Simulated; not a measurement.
Method: DFT PBE, scalar-relativistic, plane waves, PAW. Settings: cutoff 420 eV, Γ-centred meshes spaced at most about 0.3 Å⁻¹, and about 0.25 Å⁻¹ or finer for metals (2π included), Gaussian smearing. Spin is collinear in cells that carry moments; the others ran without spin or lost their moments.

Each guess is relaxed in cell and atoms at zero pressure, on a coarse mesh first where it starts far from rest and then on a converged one. The steps can't lower the symmetry of the start, but it can rise. Energies are static (0 K, no zero-point motion).

Two unrelaxed guesses for La2TaO2:

A.

```xyz
5
Lattice="5.4917 0.0000 0.0000 -2.7459 4.7560 0.0000 0.0000 0.0000 4.5857" Properties=species:S:1:pos:R:3 pbc="T T T"
La    0.0000    3.1707    0.0000
La    2.7459    1.5853    0.0000
Ta    0.0000    0.0000    0.0000
O     0.0000    3.1707    2.2928
O     2.7459    1.5853    2.2928
```

B.

```xyz
5
Lattice="3.8930 0.0000 0.0000 -1.9465 3.3714 0.0000 0.0000 0.0000 6.4615" Properties=species:S:1:pos:R:3 pbc="T T T"
La    1.9465    1.1238    2.5265
La    0.0000    2.2476    3.9351
Ta    0.0000    0.0000    0.0000
O     0.0000    2.2476    1.6089
O     1.9465    1.1238    4.8526
```

Problem. Which guess leads to the lower structure, and by how much?

Solution. B ends lower, by 1.01 eV/atom. A: P6/mmm at 24.0 Å³/atom → P6/mmm at 32.5 Å³/atom; B: P-3m1 at 17.0 Å³/atom → P-3m1 at 19.7 Å³/atom. Counting O atoms around La and Ta (those within 1.25 times the shortest such distance or 1.15 times the sum of covalent radii, 1.27 where that leaves under three; the shortest distance is added where it exceeds 1.18 times the sum of covalent radii), the end of A has La 2, Ta 12 from 4.4 Å and the end of B has La 4, Ta 6. End of A. Conventional cell: a = 6.626 Å, c = 4.268 Å. Around La lie 2 O at 2.13 Å, 3 La at 3.83 Å and 3 Ta at 3.83 Å; around Ta lie 6 La at 3.83 Å, 2 Ta at 4.27 Å and 12 O at 4.38 Å; around O lie 2 La at 2.13 Å, 3 O at 3.83 Å, 2 O at 4.27 Å, 6 La at 4.38 Å and 6 Ta at 4.38 Å. End of B. Conventional cell: a = 3.797 Å, c = 7.869 Å. La has 4 O at 2.66–2.80 Å and 3 Ta at 3.07 Å; Ta has 6 O at 2.29 Å and 6 La at 3.07 Å; around O lie 3 Ta at 2.29 Å, 3 O at 2.54 Å and 4 La at 2.66–2.80 Å.

Ends held by symmetry can be saddle points. Neither end is the lowest form computed: that has space group P-3m1 (No. 164) and lies 167 meV/atom below the better end. These runs have no spin–orbit coupling, which can matter for Ta. In P-3m1 an odd number of electrons in the primitive cell allows no gap without spin; a larger cell or a magnetic state could open one. A magnetic state wasn't ruled out in cells without spin, among them P-3m1. Another magnetic order may lie lower. Some structure types and database cells were kept out of the candidates from the start, so a known form may be missing.
